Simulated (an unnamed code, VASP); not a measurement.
**Cr: VASP beside the unnamed code**

The input INCAR:

```
PREC = Accurate
ENCUT = 520
EDIFF = 1E-6
ISMEAR = -1
SIGMA = 0.1
LREAL = F
LASPH = T
NELM = 100
ALGO = Normal
ISIF = 2
LWAVE = F
LCHARG = F
NBANDS = 12
```

Contents of KPOINTS:

```
Automatic mesh
0
Gamma
  26 26 26
```

Contents of POSCAR:

```
Cr
1.0
   -1.4479254302      1.4479254302      1.4479254302
    1.4479254302     -1.4479254302      1.4479254302
    1.4479254302      1.4479254302     -1.4479254302
Cr
1
Direct
    0.0000000000      0.0000000000      0.0000000000
```

Input for the unnamed code:

```yaml
crystal:
  lattice:
    - [-1.4479254301, 1.4479254301, 1.4479254301]
    - [1.4479254301, -1.4479254301, 1.4479254301]
    - [1.4479254301, 1.4479254301, -1.4479254301]
  atoms:
    - { symbol: Cr, position: [0.0, 0.0, 0.0] }
hamiltonian:
  xc: lda
  pseudopotentials:
    kind: paw
    paw:
      Cr: "pseudopotentials/Cr.paw"
basis:
  ecutwfc: 420
  fft_grid_basis: typed
kpoints:
  mp_grid: { grid: [26, 26, 26], shift: [0, 0, 0] }
magnetization:
  spin_polarized: false
scf:
  occupations: { method: fermi_dirac, width: 0.1 }
output:
  stress: true
```

Alike in both runs: task single point; functional LDA; k mesh 26 × 26 × 26; occupations fermi-dirac, width 0.1 eV; no spin polarisation.

|  | VASP | unnamed code |
| --- | --- | --- |
| version | VASP 6.6.1 | unnamed code |
| potentials or method | VASP PAW LDA potentials, release 64 (Cr_pv) | plane waves (420 eV) with PAW, scalar-relativistic |
| plane-wave cutoff (eV) | 520 | 420 |
| valence electrons in the cell | 12 | 14 |

```tsv
	VASP	unnamed code	unnamed code less VASP
pressure (GPa)	-26.7	-26.7	+0.01
```

The two sets of potentials don't hold the same shells in valence. The unnamed code warned: «pseudo_functional_mismatch».

Caveats: so large a pressure means that the cell lies far from this level's equilibrium, or that cutoff or potentials fall short (VASP); the run has no spin polarisation. Spin polarisation is off, so any magnetic state and its effect on volume and gap are missing.
